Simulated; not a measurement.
# TiO2 with yttrium replacing Ti: Gradients around a point defect

Defect: yttrium replacing Ti, cell charge -1, 36 atoms; a supercell of TiO2 (rutile type, P4_2/mnm) built from an entry of the Crystallography Open Database (COD), with the ions relaxed around the defect (PBE).

```cif
data_YTi11O24
_symmetry_space_group_name_H-M 'Pmmm'
_symmetry_Int_Tables_number 47
_cell_length_a 6.4944
_cell_length_b 6.4944
_cell_length_c 8.8722
_cell_angle_alpha 90.000
_cell_angle_beta 90.000
_cell_angle_gamma 90.000
loop_
_atom_site_label
_atom_site_type_symbol
_atom_site_symmetry_multiplicity
_atom_site_Wyckoff_symbol
_atom_site_fract_x
_atom_site_fract_y
_atom_site_fract_z
Y Y 1 a 0.0000 0.0000 0.0000
Ti2 Ti 2 q 0.0000 0.0000 0.3389
Ti4 Ti 1 f 0.5000 0.5000 0.0000
Ti5 Ti 2 t 0.5000 0.5000 0.3343
Ti7 Ti 2 s 0.5000 0.0000 0.1676
Ti8 Ti 1 d 0.5000 0.0000 0.5000
Ti10 Ti 2 r 0.0000 0.5000 0.1699
Ti11 Ti 1 g 0.0000 0.5000 0.5000
O13 O 2 i 0.3207 0.0000 0.0000
O14 O 4 w 0.3051 0.0000 0.3351
O16 O 2 k 0.8053 0.5000 0.0000
O17 O 4 x 0.8004 0.5000 0.3373
O19 O 4 v 0.5000 0.3052 0.1664
O20 O 2 p 0.5000 0.3040 0.5000
O22 O 4 u 0.0000 0.7909 0.1908
O23 O 2 n 0.0000 0.8013 0.5000
```

One atom of each set is listed.

Method: Kohn–Sham DFT, r2SCAN, plane waves and PAW, scalar-relativistic, 500 eV cutoff, Γ-centred 3×3×2 k-points, Fermi–Dirac smearing 0.01 eV, cell charge -1.

Conventions: |V_zz| ≥ |V_yy| ≥ |V_xx|, η = (V_xx − V_yy)/V_zz, C_Q = eQV_zz/h.

Moments used: Q(17O) = -25.58 mb; Q(47Ti) = 302.0 mb. A dash for C_Q marks nuclei without such a moment.

The last gradient column comes from a run on the pure host: its own cell of 6 atoms at the same lattice, r2SCAN, 7×7×11 k-points, ions relaxed with PBE. Small differences can come from the two k-meshes.

Problem. What gradients do the nuclei at and around the defect feel?

Solution. The run is not spin-polarised.

```
site  atoms alike  distance (Å)  V_zz (10²¹ V/m²)     η  C_Q (MHz)  V_zz (η) in the pure host
   Y            1          0.00             10.30  0.57          –            Ti -2.05 (0.10)
 O13            2          2.08              2.11  0.51      -1.30               -2.66 (0.88)
 O22            4          2.17              2.28  0.01      -1.41               -2.66 (0.88)
 Ti2            2          3.01              4.48  0.30       32.7               -2.05 (0.10)
 O16            2          3.48              2.41  0.94      -1.49               -2.66 (0.88)
 Ti7            2          3.57             -4.37  0.42      -31.9               -2.05 (0.10)
 O14            4          3.57             -2.56  0.75       1.58               -2.66 (0.88)
Ti10            2          3.58             -4.18  0.79      -30.5               -2.05 (0.10)
 O19            4          4.08             -2.58  0.95       1.60               -2.66 (0.88)
 Ti8            1          5.50             -2.58  0.61      -18.8               -2.05 (0.10)
 O20            2          5.84             -3.23  0.72       2.00               -2.66 (0.88)
```

The nearest sites are listed, then the nearest (where missing) and the farthest of each element: 11 of 16 sites, with |V_zz| up to 3.74 on the others.

Against the pure host, among the host's own atoms, the gradient tensor moves most on Ti10 at 3.58 Å, by 5.31 along its most changed direction (V_zz from -2.05 to -4.18, now along another axis); on O20, the farthest listed (5.84 Å), it moves by 0.57. On O13, O22, Ti2, O16 and Ti10 the largest value lies along another axis than in the host, so the two V_zz can't be compared directly.

The impurity has 6 O at 2.08–2.17 Å.

The defect repeats with the cell of 36 atoms, so it feels its images. O16, Ti7, Ti10, O19, Ti8 and O20 lie about as near to a second image as to the first, so V_zz and η there (zeros too) aren't those beside a lone defect. The relaxation keeps the site symmetry mmm of the start, so the impurity can't leave its site; a start off the site could end lower. A uniform background compensates the cell's charge. Without spin–orbit coupling (the program notes it for Y) the gradients can shift by some per cent, and by up to a factor of two, as the program warns. The cell keeps the host's lattice, and with the defect in it the r2SCAN pressure is 7 GPa (in a charged cell this depends on the convention for the mean potential). Where η is near 1 the sign of V_zz means little.

The run took 2.4 min of wall time (2.4 min of CPU time) and 1.6 GiB at its peak, on 1 thread of Arm Neoverse V2 (aarch64; 8 cores open to the job, memory cap 3.0 GiB, no GPU), a shared host with a load of 0.6 a core.
